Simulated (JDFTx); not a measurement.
The system is CuO.

```
Cu O
1.0
     2.55255    0.00000    0.00000
     0.00000    2.55255    0.00000
     0.00000    0.00000    2.55255
Cu O
1 1
Direct
  0.00000 0.00000 0.00000
  0.50000 0.50000 0.50000
```

Measurements of this composition are mostly on another form, of space group No. 15.

- Program: JDFTx 1.7.0 (patched build)
- Task: relaxation of cell and atoms
- Functional: AM05
- Potentials or basis: SG15-PBE-1.2 with smoothed tails
- Cutoff: 1361 eV
- Density cutoff: 10885 eV
- k mesh: 5 × 5 × 5
- Occupations: fermi-dirac, width 0.05 eV
- Spin: no spin polarisation

At the start: pressure 9.9 GPa; volume 8.32 Å³/atom.

**Question.** Where does the relaxation end?

**Answer.** Over 6 steps the energy falls by 11.4 meV/atom and the volume is 8.70 Å³/atom (+4.6 %); space group Pm-3m (No. 221, to 0.05 Å).

Step by step:
| step | energy change (eV) | largest force (eV/Å) | pressure (GPa) | volume (Å³) |
| --- | --- | --- | --- | --- |
| 1 | 0.0000 | 0.0000 | 9.90 | 16.63 |
| 2 | -0.0047 | 0.0000 | 8.74 | 16.71 |
| 3 | -0.0226 | 0.0000 | 0.79 | 17.33 |
| 4 | -0.0227 | 0.0000 | 0.08 | 17.39 |
| 5 | -0.0227 | 0.0000 | 0.02 | 17.40 |
| 6 | -0.0227 | 0.0000 | -0.01 | 17.40 |

Final structure:
```xyz
2
Lattice="2.5912 0.0000 0.0000 0.0000 2.5912 0.0000 0.0000 0.0000 2.5912" Properties=species:S:1:pos:R:3 pbc="T T T"
Cu    0.0000    0.0000    0.0000
O     1.2956    1.2956    1.2956
```

Caveat: the k mesh is coarse (spacing up to 0.49 Å⁻¹), so the values aren't converged; the potentials were made for another functional, which shifts forces and pressure; an odd number of electrons without spin polarisation forces a metal; a magnetic or distorted state may lie lower; the run has no spin polarisation.

The AM05 cell relaxation behind this (2 atoms in its input) took 26 s of wall time on one thread of Intel Xeon 6975P-C (Granite Rapids). Command: `jdftx -c 1 -i CuO.in -o CuO.out`. The host was shared with other jobs.
